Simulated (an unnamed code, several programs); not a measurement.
BeSiSb2, ordered on the zincblende lattice (R3m) with 4 atoms a cell, relaxed with r2SCAN in the unnamed code (plane waves, PAW): the symmetry is R3m (No. 160, trigonal); a = 4.114 Å, c = 20.122 Å in the conventional setting, 24.58 Å³ an atom. Be is surrounded by 4 Sb at 2.43–2.51 Å; Si is surrounded by 4 Sb at 2.55–2.63 Å; Sb is surrounded by 3 Be at 2.43 Å and 1 Si at 2.55 Å; Sb is surrounded by 1 Be at 2.51 Å and 3 Si at 2.63 Å. The cell was then scaled with its shape and fractional coordinates held, which makes it stiffer than a relaxed compression. Note: simulated data, non-magnetic, for a generated structure that need not be the stable one.

```tsv
V (Å³/atom)	E (meV/atom)
23.104	19.32
24.579	0.00
25.316	4.09
26.054	15.45
```

(1) Pass a cubic E = c₀ + c₁u + c₂u² + c₃u³, with u = V − 24.763 Å³, through these points.

(2) Where is the minimum, and what bulk modulus follows?

(3) Predict the energy and the pressure at the withheld volume, 23.841 Å³.

## Answers

(1) c₀ = 0.26, c₁ = +2.864, c₂ = 7.662, c₃ = -0.5955 (meV and Å³).

(2) dE/du = 0 at u = -0.183, so V₀ = 24.58 Å³. B = V₀ d²E/dV² = 24.58 × (2c₂ + 6c₃u) = 24.58 × 15.978 = 393 meV/Å³, and 1 meV/Å³ is 0.16022 GPa: 63 GPa. A third-order Birch-Murnaghan fit to all five points gives 24.58 Å³ and 62 GPa.

(3) With u = -0.922: E ≈ 4.60 meV and P = −dE/dV ≈ +2.05 GPa. The run gives 4.57 meV and, from its stress, +2.04 GPa.

Timing: 5 of the runs behind this (r2SCAN single point; inputs of 4 atoms) needed 9.3 to 11 s of wall time each (median 10 s), on 2 threads of Arm Neoverse V1. Launch command: `dft run input.yaml --threads 2 --pin off --max-ram 2764MiB --backend cpu --events-out ev --progress --plain --runs-dir out`. The hosts were shared with other jobs. The unnamed code was a development build.
